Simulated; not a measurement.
Method: DFT PBE, scalar-relativistic, plane waves, PAW. Settings: cutoff 420 eV, Γ-centred meshes spaced at most about 0.3 Å⁻¹ (2π included), Gaussian smearing. No spin polarisation in the final relaxations.

All energies are static (0 K, no zero-point motion).

Two relaxed structures of BeF2:

1. Space group I-42m (No. 121), tetragonal, a = 8.478 Å, c = 4.841 Å. Be is surrounded by 4 F at 1.56 Å; around F on a site of symmetry m lie 2 Be at 1.56 Å; F on a site of symmetry 2 has 2 Be at 1.56 Å.

2. Space group I-42d (No. 122), tetragonal, a = 4.800 Å, c = 7.131 Å. Be has 4 F at 1.56 Å; F is surrounded by 2 Be at 1.56 Å.

Problem. Which is lower in energy, and by how much?

Solution. They are level within the accuracy (3 meV/atom apart, with cell 2 the lower in these runs). Cell 1 has space group I-42m (No. 121), 14.5 Å³/atom and a gap of 7.93 eV on its mesh; cell 2 has space group I-42d (No. 122), 13.7 Å³/atom and a gap of 8.19 eV. Both come from invented guesses. The part of the Crystallography Open Database at hand lists BeF2 in space groups No. 152, 166, 180, 217; no cell shown has one of them.

Kohn–Sham gaps at this level usually fall short of measured ones. With atoms moved at random, I-42d came back. Other cells relaxed within their symmetry can be saddle points.

Run times: of two of the runs behind this (PBE cell relaxation; inputs of 6 to 12 atoms), the shorter needed 62 s of wall time and the longer 3.1 min, on one thread of Arm Neoverse V1. Launch command: `dft run input.yaml --threads 1 --pin off --max-ram 2560MiB --backend cpu --events-out ev --progress --plain --runs-dir out`. The hosts were shared, so the times are rough. The program was a development build.
